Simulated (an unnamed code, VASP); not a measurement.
## Cross-check of LaAs between VASP and the unnamed code

Aim: how closely do two programs agree when they are given the same cell, functional and k mesh? The cell is taken from a series of runs on this material, whose earlier steps may have relaxed, scaled, displaced or heated it; both programs get it as it stands.

Program: the unnamed code. Level of theory: plane waves, with VASP 6.6.1 beside it; HSE06. Results are calculated unless marked as measured.

### Step 1. Starting point

The cell holds 10 atoms: 5 La and 5 As. Cell: a = 4.349 Å, b = 4.349 Å, c = 47.200 Å, α = 90.0°, β = 90.0°, γ = 90.0°. It derives from LaAs. Vacuum lies along c.

### Step 2. VASP: single point, HSE06

With cell and atoms fixed, the geometry can't cause a difference; cores, projectors, grids and the points listed under the comparison can.

Lines of VASP's logs that name or quote its potential files are left out.

The run reads the wave functions of an earlier VASP run, which isn't shown here.

INCAR reads:

```
SYSTEM = LaAs
PREC = Accurate
ENCUT = 400
EDIFF = 1E-06
NELM = 100
ISMEAR = -1
SIGMA = 0.03
LREAL = .FALSE.
ALGO = Normal
LHFCALC = .TRUE.
AEXX = 0.25
GGA = PE
HFSCREEN = 0.208
LASPH = .TRUE.
NBANDS = 50
PRECFOCK = Fast
LORBIT = 11
LWAVE = .FALSE.
LCHARG = .FALSE.
ISIF = 2
LDIPOL = .TRUE.
IDIPOL = 3
DIPOL = 0.5 0.5 0.5
LVHAR = .TRUE.
```

POSCAR reads:

```
LaAs
1.0
    4.3494138111      0.0000000000      0.0000000000
    0.0000000000      4.3494138111      0.0000000000
    0.0000000000      0.0000000000     47.2000000000
La As
5 5
Direct
    0.0000000000      0.0000000000      0.3736565036
    0.5000000000      0.5000000000      0.4360917543
    0.0000000000      0.0000000000      0.5000000000
    0.5000000000      0.5000000000      0.5639082457
    0.0000000000      0.0000000000      0.6263434964
    0.5000000000      0.5000000000      0.3727408236
    0.0000000000      0.0000000000      0.4358740432
    0.5000000000      0.5000000000      0.5000000000
    0.0000000000      0.0000000000      0.5641259568
    0.5000000000      0.5000000000      0.6272591764
```

KPOINTS reads:

```
Automatic mesh
0
Gamma
2 2 1
0 0 0
```

The projector-augmented-wave data sets are La and As (PBE family, release 64).

On the command line:

```bash
$ export OMP_NUM_THREADS=3
$ mpirun -np 1 vasp_std
```

Numbers of over 12 decimals in the logs are rounded to 6 here.

Log:

```text
[banner, memory and clock lines left out]
running    1 mpi-ranks, on    1 nodes
 distrk:  each k-point on    1 cores,    1 groups
 distr:  one band on    1 cores,    1 groups
 Offloading initialized ...    1 GPUs detected
 POSCAR found type information on POSCAR LaAs
 POSCAR found :  2 types and      10 ions
 LDA part: xc-table for (Slater+PW92), standard interpolation
 found WAVECAR, reading the header
 POSCAR, INCAR and KPOINTS ok, starting setup
 FFT: planning ... GRIDC
 FFT: planning ... GRID_SOFT
 FFT: planning ... GRID
 reading WAVECAR
 the WAVECAR file was read successfully
 initial charge from wavefunction
 entering main loop
       N       E                     dE             d eps       ncg     rms          rms(c)
DAV:   1    -0.676447630258E+02   -0.67645E+02   -0.77470E+00   486   0.204E+01    0.516E+00
DAV:   2    -0.676336937120E+02    0.11069E-01   -0.27891E-01   464   0.338E+00    0.362E+00
DAV:   3    -0.675614307499E+02    0.72263E-01   -0.28321E-01   504   0.253E+00    0.235E+00
DAV:   4    -0.675675987792E+02   -0.61680E-02   -0.96941E-02   544   0.152E+00    0.147E+00
DAV:   5    -0.675694609740E+02   -0.18622E-02   -0.90017E-03   568   0.505E-01    0.833E-01
DAV:   6    -0.675683819571E+02    0.10790E-02   -0.22506E-03   528   0.259E-01    0.460E-01
DAV:   7    -0.675683642059E+02    0.17751E-04   -0.11735E-03   520   0.141E-01    0.239E-01
DAV:   8    -0.675683684262E+02   -0.42203E-05   -0.10683E-04   552   0.677E-02    0.135E-01
DAV:   9    -0.675683289546E+02    0.39472E-04   -0.63097E-05   512   0.402E-02    0.769E-02
DAV:  10    -0.675683494083E+02   -0.20454E-04   -0.42774E-05   440   0.279E-02    0.421E-02
DAV:  11    -0.675683742114E+02   -0.24803E-04   -0.75489E-06   392   0.205E-02    0.242E-02
DAV:  12    -0.675683945514E+02   -0.20340E-04   -0.71486E-06   352   0.161E-02    0.132E-02
DAV:  13    -0.675684171978E+02   -0.22646E-04   -0.49524E-06   328   0.157E-02    0.808E-03
DAV:  14    -0.675684364552E+02   -0.19257E-04   -0.26245E-06   280   0.118E-02    0.603E-03
[...]
DAV:  82    -0.675848713012E+02   -0.30351E-05   -0.46830E-07   198   0.752E-03    0.185E-03
DAV:  83    -0.675848751867E+02   -0.38855E-05   -0.73461E-07   202   0.739E-03    0.187E-03
DAV:  84    -0.675848777361E+02   -0.25494E-05   -0.44807E-07   186   0.736E-03    0.188E-03
DAV:  85    -0.675848806850E+02   -0.29489E-05   -0.51324E-07   162   0.715E-03    0.190E-03
DAV:  86    -0.675848829339E+02   -0.22488E-05   -0.83642E-07   210   0.798E-03    0.191E-03
DAV:  87    -0.675848839704E+02   -0.10366E-05   -0.49370E-07   162   0.727E-03    0.193E-03
DAV:  88    -0.675848851776E+02   -0.12071E-05   -0.55100E-07   190   0.781E-03    0.194E-03
DAV:  89    -0.675848861230E+02   -0.94544E-06   -0.61108E-07   162   0.796E-03
   1 F= -.67584886E+02 E0= -.67581664E+02  d E =-.644520E-02
```

Parts of OUTCAR (step 2):

```text
ion  position               nearest neighbor table
   1  0.000  0.000  0.374-   7 2.94   6 3.08   6 3.08   6 3.08   6 3.08
   2  0.500  0.500  0.436-   6 2.99   8 3.02   7 3.08   7 3.08   7 3.08   7 3.08
   3  0.000  0.000  0.500-   7 3.03   9 3.03   8 3.08   8 3.08   8 3.08   8 3.08
   4  0.500  0.500  0.564-  10 2.99   8 3.02   9 3.08   9 3.08   9 3.08   9 3.08
   5  0.000  0.000  0.626-   9 2.94  10 3.08  10 3.08  10 3.08  10 3.08
   6  0.500  0.500  0.373-   2 2.99   1 3.08   1 3.08   1 3.08   1 3.08
   7  0.000  0.000  0.436-   1 2.94   3 3.03   2 3.08   2 3.08   2 3.08   2 3.08
   8  0.500  0.500  0.500-   2 3.02   4 3.02   3 3.08   3 3.08   3 3.08   3 3.08
   9  0.000  0.000  0.564-   5 2.94   3 3.03   4 3.08   4 3.08   4 3.08   4 3.08
  10  0.500  0.500  0.627-   4 2.99   5 3.08   5 3.08   5 3.08   5 3.08

  LATTYP: Found a simple tetragonal cell.
 ALAT       =     4.3494138111
 C/A-ratio  =    10.8520370905

 Subroutine GETGRP returns: Found 16 space group operations
 (whereof 16 operations were pure point group operations)

The static configuration has the point symmetry D_4h.

 Found      3 irreducible k-points:

   k-points           NKPTS =      3   k-points in BZ     NKDIM =      4   number of bands    NBANDS=     50

   dimension x,y,z NGX =    28 NGY =   28 NGZ =  320
   dimension x,y,z NGXF=    56 NGYF=   56 NGZF=  640

   ENCUT  =  400.0 eV  29.40 Ry    5.42 a.u.   7.09  7.09 76.97*2*pi/ulx,y,z

   NELECT =      80.0000    total number of electrons

 k-points in reciprocal lattice and weights: Automatic mesh
   0.00000000  0.00000000  0.00000000       0.250
   0.50000000  0.00000000  0.00000000       0.500
   0.50000000  0.50000000  0.00000000       0.250

  exchange ACFDT corr.  =         0.00000000  see jH, gK, PRB 81, 115126

 dipolmoment           0.000000      0.000000      0.000001 electrons x Angstroem

 average (electrostatic) potential at core
       1-101.2926       2-100.7586       3-100.8935       4-100.7586       5-101.2926
       6 -49.4364       7 -49.6375       8 -49.5898       9 -49.6375      10 -49.4364

 E-fermi :  -0.6008

 k-point     1 :       0.0000    0.0000    0.0000
  band No.  band energies     occupation
    ...
     36      -1.1249      2.00000
     37      -0.8613      1.99966
     38      -0.8463      1.99944
     39      -0.7298      1.97321
     40      -0.6999      1.92914
     41      -0.5122      0.09925
     42      -0.2886      0.00006
     43       0.1524      0.00000
     44       0.7585      0.00000
     45       1.2794      0.00000
    ...

 k-point     2 :       0.5000    0.0000    0.0000
  band No.  band energies     occupation
    ...
     36      -2.5947      2.00000
     37      -2.5899      2.00000
     38      -2.2953      2.00000
     39      -2.1207      2.00000
     40      -1.9296      2.00000
     41       2.1159      0.00000
     42       2.3263      0.00000
     43       2.6400      0.00000
     44       2.6710      0.00000
     45       2.7346      0.00000
    ...

 k-point     3 :       0.5000    0.5000    0.0000
  band No.  band energies     occupation
    ...
     36      -1.7100      2.00000
     37      -1.3939      2.00000
     38      -1.2614      2.00000
     39      -1.2528      2.00000
     40      -0.8364      1.99922
     41      -0.2155      0.00001
     42      -0.2079      0.00000
     43       0.8636      0.00000
     44       0.8705      0.00000
     45       2.0600      0.00000
    ...

  Total        4.6398901      4.6398901      3.3446349      0.0000000      0.0000000      0.0000000
  in kB        8.3255861      8.3255861      6.0014453      0.0000000      0.0000000      0.0000000
  external PRESSURE =       7.5508725 kB  Pullay stress =       0.0000000 kB

  energy-cutoff  :      400.00
  volume of cell :      892.90
      direct lattice vectors                 reciprocal lattice vectors
     4.349413811  0.000000000  0.000000000     0.229916040  0.000000000  0.000000000
     0.000000000  4.349413811  0.000000000     0.000000000  0.229916040  0.000000000
     0.000000000  0.000000000 47.200000000     0.000000000  0.000000000  0.021186441

 POSITION                                       TOTAL-FORCE (eV/Angst)
 -----------------------------------------------------------------------------------
      0.00000      0.00000     17.63659        -0.000000      0.000000     -0.272194
      2.17471      2.17471     20.58353        -0.000000      0.000000     -0.015514
      0.00000      0.00000     23.60000        -0.000000      0.000000      0.000000
      2.17471      2.17471     26.61647        -0.000000     -0.000000      0.015514
      0.00000      0.00000     29.56341        -0.000000     -0.000000      0.272194
      2.17471      2.17471     17.59337        -0.000000      0.000000      0.040585
      0.00000      0.00000     20.57325         0.000000     -0.000000     -0.093339
      2.17471      2.17471     23.60000        -0.000000      0.000000      0.000000
      0.00000      0.00000     26.62675        -0.000000     -0.000000      0.093339
      2.17471      2.17471     29.60663        -0.000000     -0.000000     -0.040585
 -----------------------------------------------------------------------------------
    total drift:                                0.000234     -0.000721      0.000015

  FREE ENERGIE OF THE ION-ELECTRON SYSTEM (eV)
  ---------------------------------------------------
  free  energy   TOTEN  =       -67.5848861230 eV

  energy  without entropy=      -67.5784409248  energy(sigma->0) =      -67.58166352

 vacuum level on the upper side and lower side of the slab         3.204         3.204

 total charge
# of ion       s       p       d       f       tot
--------------------------------------------------
    1        2.020   5.670   0.590   0.128   8.408
    2        2.022   5.687   0.617   0.116   8.442
    3        2.020   5.686   0.605   0.117   8.429
    4        2.022   5.687   0.617   0.116   8.442
    5        2.020   5.670   0.590   0.128   8.408
    6        1.221   1.682   0.005   0.000   2.908
    7        1.221   1.718   0.008   0.000   2.947
    8        1.221   1.711   0.008   0.000   2.940
    9        1.221   1.718   0.008   0.000   2.947
   10        1.221   1.682   0.005   0.000   2.908
--------------------------------------------------
tot         16.208  36.913   3.052   0.605  56.778
```

The gap is read on the k-mesh alone, so it is an upper bound where the band edges lie off the mesh.

[end of part 1 of 2]

[Lines on the potential files, build, host, timing and source positions are cut from VASP's logs without a mark.]

[Logs are printed without paths, hosts, clocks, repeated set-up lines and the standing remarks that a program may print on its own settings, such as how far it seeks lower states.]

[Hosts, paths, dates, database ids (printed as entryN), source tags and the programs' standing remarks are cut or masked in the printed files.]

[VASP runs that did not converge can be left out without a line of their own.]
